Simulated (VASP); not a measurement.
# From an unnamed-code input to VASP: LiBr (strained rocksalt)

Unnamed-code input

```yaml
crystal:
  lattice:
    - [0.0, 2.6984715711, 2.7719354064]
    - [2.6984715711, 0.0, 2.7719354064]
    - [2.6984715711, 2.6984715711, 0.0]
  atoms:
    - { symbol: Li, position: [0.0, 0.0, 0.0] }
    - { symbol: Br, position: [0.5, 0.5, 0.5] }
kpoints:
  mp_grid: { grid: [8, 8, 8] }
  band_path:
    path:
      - [0.0, 0.0, 0.0]
      - [0.5, 0.0, 0.5]
      - [0.625, 0.25, 0.625]
      - [0.375, 0.375, 0.75]
      - [0.5, 0.5, 0.5]
      - [0.5, 0.25, 0.75]
    npoints: 1
hamiltonian:
  xc: pbe
scf:
  occupations: { method: fermi_dirac, width: 0.02 }
  n_extra_bands: 4
output:
  forces: true
  stress: true
  eigenvalues: true
```

Q: Which VASP files do the same job?

A: 

INCAR

```
GGA = PE
IBRION = -1
EDIFF = 1E-7
ISIF = 2
LWAVE = .FALSE.
NELM = 120
ENCUT = 520
ISMEAR = -1
LCHARG = .FALSE.
LREAL = .FALSE.
LASPH = .TRUE.
PREC = Accurate
SIGMA = 0.02
NSW = 0
NBANDS = 12
```

KPOINTS

```
KPOINTS created by Atomic Simulation Environment
0
Gamma
8 8 8
0 0 0
```

KPOINTS_OPT

```
special points
6
Reciprocal
0.0000000000 0.0000000000 0.0000000000 1
0.5000000000 0.0000000000 0.5000000000 1
0.6250000000 0.2500000000 0.6250000000 1
0.3750000000 0.3750000000 0.7500000000 1
0.5000000000 0.5000000000 0.5000000000 1
0.5000000000 0.2500000000 0.7500000000 1
```

POSCAR

```
Li Br
 1.0000000000000000
     0.0000000000000000    2.6984715710999998    2.7719354063999999
     2.6984715710999998    0.0000000000000000    2.7719354063999999
     2.6984715710999998    2.6984715710999998    0.0000000000000000
 Li  Br
   1   1
Cartesian
  0.0000000000000000  0.0000000000000000  0.0000000000000000
  2.6984715710999998  2.6984715710999998  2.7719354063999999
```

VASP ran with the recommended PBE PAW datasets (10 valence electrons in the cell). Other inputs would serve too.

```tsv
	unnamed code	VASP
gap between bands v and c	5.03 eV	5.04 eV
least direct gap	5.03 eV	5.04 eV
pressure	1.0 GPa	1.0 GPa
```

Each program uses its own PAW datasets. VASP's cell holds 10 valence electrons and the unnamed code's 10. The unnamed code's stress includes a Pulay correction; VASP's doesn't.

Time and hardware: the PBE single point behind this (2 atoms in its input) needed 22 s (wall time) on one MPI rank of Intel Xeon Platinum 8488C. The command was `mpirun -np 1 vasp_std`. The host was shared with other jobs.
